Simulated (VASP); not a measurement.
# Mo₈P₇: saddle point by the improved dimer method

Mo₈P₇, defect, 15 atoms in the cell. PBE, improved dimer method; PAW potentials Mo_sv, P (PBE set).

Path: a P atom hops into a neighbouring P vacancy; Atoms free in the vibrations (from 0): 0, 1, 2, 6, 8.

## Input

INCAR.step1:
```
SYSTEM = Mo8P7
  ALGO = Normal
  EDIFF = 1E-7
  EDIFFG = -0.005
  ENCUT = 260
  IBRION = 2
  ISIF = 2
  ISMEAR = 1
  ISYM = 0
  KPAR = 8
  LASPH = .True.
  LCHARG = .False.
  LREAL = .False.
  LWAVE = .False.
  NELM = 100
  NSW = 100
  POTIM = 0.5
  PREC = Accurate
  SIGMA = 0.1
```

INCAR.step2, as INCAR.step1 but for:
```
- EDIFF = 1E-7
- EDIFFG = -0.005
+ EDIFF = 1E-6
+ EDIFFG = -0.02
```

INCAR.step3, as INCAR.step2 but for:
```
- IBRION = 2
- ISIF = 2
- NSW = 100
- POTIM = 0.5
+ IBRION = 44
+ NSW = 600
```

INCAR.step4, as INCAR.step3 but for:
```
- EDIFF = 1E-6
- EDIFFG = -0.02
- IBRION = 44
- NSW = 600
+ EDIFF = 1E-7
+ IBRION = 5
+ NFREE = 2
+ NSW = 1
+ POTIM = 0.015
```

KPOINTS:
```
k-points
0
Gamma
  3 3 3
```

POSCAR.step1:
```
Mo8P7
1.0
    6.4460000000      0.0000000000      0.0000000000
   -3.2230000000      5.5823997528      0.0000000000
    0.0000000000      0.0000000000      6.3820000000
Mo P
8 7
Direct
    0.0000000000      0.0000000000      0.0000000000
    0.0000000000      0.0000000000      0.5000000000
    0.0000000000      0.5000000000      0.0000000000
    0.0000000000      0.5000000000      0.5000000000
    0.5000000000      0.0000000000      0.0000000000
    0.5000000000      0.0000000000      0.5000000000
    0.5000000000      0.5000000000      0.0000000000
    0.5000000000      0.5000000000      0.5000000000
    0.1666666667      0.3333333334      0.7500000000
    0.1666666667      0.8333333334      0.2500000000
    0.1666666667      0.8333333334      0.7500000000
    0.6666666667      0.3333333334      0.2500000000
    0.6666666667      0.3333333334      0.7500000000
    0.6666666667      0.8333333334      0.2500000000
    0.6666666667      0.8333333334      0.7500000000
```

POSCAR.step2:
```
Mo8P7
1.0
    6.4460000000      0.0000000000      0.0000000000
   -3.2230000000      5.5823997528      0.0000000000
    0.0000000000      0.0000000000      6.3820000000
Mo P
8 7
Direct
    0.0000000000      0.0000000000      0.0000000000
    0.0000000000      0.0000000000      0.5000000000
    0.0000000000      0.5000000000      0.0000000000
    0.0000000000      0.5000000000      0.5000000000
    0.5000000000      0.0000000000      0.0000000000
    0.5000000000      0.0000000000      0.5000000000
    0.5000000000      0.5000000000      0.0000000000
    0.5000000000      0.5000000000      0.5000000000
    0.1666666667      0.3333333334      1.2500000000
    0.1666666667      0.8333333334      0.2500000000
    0.1666666667      0.8333333334      0.7500000000
    0.6666666667      0.3333333334      0.2500000000
    0.6666666667      0.3333333334      0.7500000000
    0.6666666667      0.8333333334      0.2500000000
    0.6666666667      0.8333333334      0.7500000000
```

POSCAR.step3:
```
Mo8P7                                   
1.0
    6.4460000000      0.0000000000      0.0000000000
   -3.2230000000      5.5823997528      0.0000000000
    0.0000000000      0.0000000000      6.3820000000
Mo P
8 7
Direct
   -0.0192682985     -0.0511015015     -0.0151567706
   -0.0005439648      0.0024410529      0.4813399509
   -0.0275752333      0.5200376411     -0.0191777082
    0.0127568026      0.4987979592      0.4809118684
    0.4983645348     -0.0026645247      0.9802436236
    0.4997980073      1.0021598039      0.4838640600
    0.5445902847      0.5203047749     -0.0163894469
    0.5017059063      0.4999196766      0.4804318779
    0.1656474249      0.3351422265      0.9894334058
    0.1624611935      0.8308064883      0.2402438974
    0.1599517408      0.8303711053      0.7329358571
    0.6702896172      0.3365932284      0.2391653963
    0.6616424307      0.3404347717      0.7272010907
    0.6636377619      0.8330475078      0.2392882366
    0.6652739634      0.8279533122      0.7302621364

   -0.0000003871      0.0001173100     -0.0690909938
   -0.0000016034      0.0001186359     -0.0688193047
    0.0001005441     -0.0000581909     -0.0690902265
    0.0001019299     -0.0000611241     -0.0688202089
   -0.0000005956     -0.0000004718     -0.0636468507
    0.0000005479      0.0000006379     -0.0742626411
   -0.0000975450     -0.0000559719     -0.0690868446
   -0.0001021231     -0.0000594290     -0.0688199926
    0.0000017331      0.0000000392      0.9653652444
   -0.0134620178     -0.0077722599     -0.0689533097
    0.0134362699      0.0077576761     -0.0689570299
   -0.0000004393      0.0155446599     -0.0689542699
   -0.0000019293     -0.0155142225     -0.0689548206
    0.0134615545     -0.0077726477     -0.0689540478
   -0.0134359389      0.0077553587     -0.0689547036
```

POSCAR.step4:
```
Mo8P7
1.0
    6.4460000000      0.0000000000      0.0000000000
   -3.2230000000      5.5823997528      0.0000000000
    0.0000000000      0.0000000000      6.3820000000
Mo P
8 7
Selective dynamics
Direct
    0.9723709452      0.9455843499      0.9843130277  T T T
    0.0179505836      0.0383266697      0.4834518140  T T T
    0.9737867755      0.5253195983      0.9808905734  T T T
    0.0212979106      0.4784653098      0.4844680897  F F F
    0.4992620114      0.0000935127      0.9836365711  F F F
    0.4993148014      0.0000799593      0.4836383038  F F F
    0.5524950676      0.5261849152      0.9856854611  T T T
    0.4594651546      0.4808591684      0.4830046473  F F F
    0.1663534321      0.3313748107      0.9837786694  T T T
    0.1637801046      0.8304463105      0.2480248246  F F F
    0.1641061889      0.8325474198      0.7183891173  F F F
    0.6689807665      0.3354461344      0.2481769507  F F F
    0.6661816889      0.3353487593      0.7187877145  F F F
    0.6669660268      0.8325939402      0.2490634343  F F F
    0.6664207139      0.8315726643      0.7192882767  F F F
```

POSCAR.step5:
```
Mo8P7
1.0
    6.4460000000      0.0000000000      0.0000000000
   -3.2230000000      5.5823997528      0.0000000000
    0.0000000000      0.0000000000      6.3820000000
Mo P
8 7
Selective dynamics
Direct
    0.0011328175      0.0022651538      0.0000492549  T T T
    0.0011320028      0.0022639551      0.4999506718  T T T
    0.0011326937      0.4988674097      0.0000494559  T T T
    0.0011320235      0.4988682886      0.4999507777  F F F
    0.4999999813      0.0000000553      0.9986903920  F F F
    0.5000000385      0.9999998609      0.5013094277  F F F
    0.4977346040      0.4988671158      0.0000493218  T T T
    0.4977360182      0.4988681275      0.4999507208  F F F
    0.1666666147      0.3333334243      0.7499993781  T T T
    0.1654829214      0.8327415483      0.2499998427  F F F
    0.1568452913      0.8284226948      0.7500003785  F F F
    0.6672584793      0.3345172674      0.2499999131  F F F
    0.6715772199      0.3431548872      0.7500004513  F F F
    0.6672586524      0.8327412183      0.2499996975  F F F
    0.6715773084      0.8284223268      0.7500003160  F F F
```

Commands (each step's output is kept before the next begins):
```
cat potpaw_PBE.64/Mo_sv/POTCAR potpaw_PBE.64/P/POTCAR > POTCAR
cp INCAR.step1 INCAR
cp POSCAR.step1 POSCAR
mpirun -np 8 vasp_std > vasp.out
cp INCAR.step2 INCAR
cp POSCAR.step2 POSCAR
mpirun -np 8 vasp_std > vasp.out
# the block under the positions in POSCAR is the starting axis: the straight line between the two relaxed ends
cp INCAR.step3 INCAR
cp POSCAR.step3 POSCAR
mpirun -np 8 vasp_std > vasp.out
# POSCAR: the saddle point
cp INCAR.step4 INCAR
cp POSCAR.step4 POSCAR
mpirun -np 8 vasp_std > vasp.out
# POSCAR: the relaxed minimum
cp POSCAR.step5 POSCAR
mpirun -np 8 vasp_std > vasp.out
```

## Result

- Barrier (eV): 4.644
- Barrier with zero-point energies (eV): 4.631
- Imaginary frequency (cm⁻¹): 295
- Imaginary modes at the saddle: 1
- Attempt frequency (THz): 24.3
- Force evaluations of the dimer: 45
- Largest force left (eV/Å): 0.0153

Vibrations (cm⁻¹; a negative value is imaginary):

| Mode | Minimum | Saddle |
|---|---|---|
| 1 | 384 | 547 |
| 2 | 376 | 540 |
| 3 | 374 | 338 |
| 4 | 242 | 234 |
| 5 | 223 | 232 |
| 6 | 222 | 220 |
| 7 | 206 | 206 |
| 8 | 196 | 177 |
| 9 | 196 | 170 |
| 10 | 188 | 132 |
| 11 | 186 | 123 |
| 12 | 184 | 120 |
| 13 | 169 | 116 |
| 14 | 166 | 94 |
| 15 | 135 | -295 |

Harmonic rate, classical:

| Temperature (K) | Jumps per second |
|---|---|
| 300 | 2.4e-65 |
| 600 | 2.4e-26 |
| 900 | 2.4e-13 |

The cell is MoP (16 atoms) with one P atom missing.

Limits: the run has no spin polarisation, which an open-shell defect would need; the cell holds 15 atoms, so the vacancy or interstitial meets its own images and the barrier isn't that of a lone defect; the attempt frequency counts five atoms alone, the hopping one and four around it, while all others are held.

VASP 6.6.1 took 1153 s on 8 cores (AMD EPYC 9R45 (Zen 5)), a shared host.
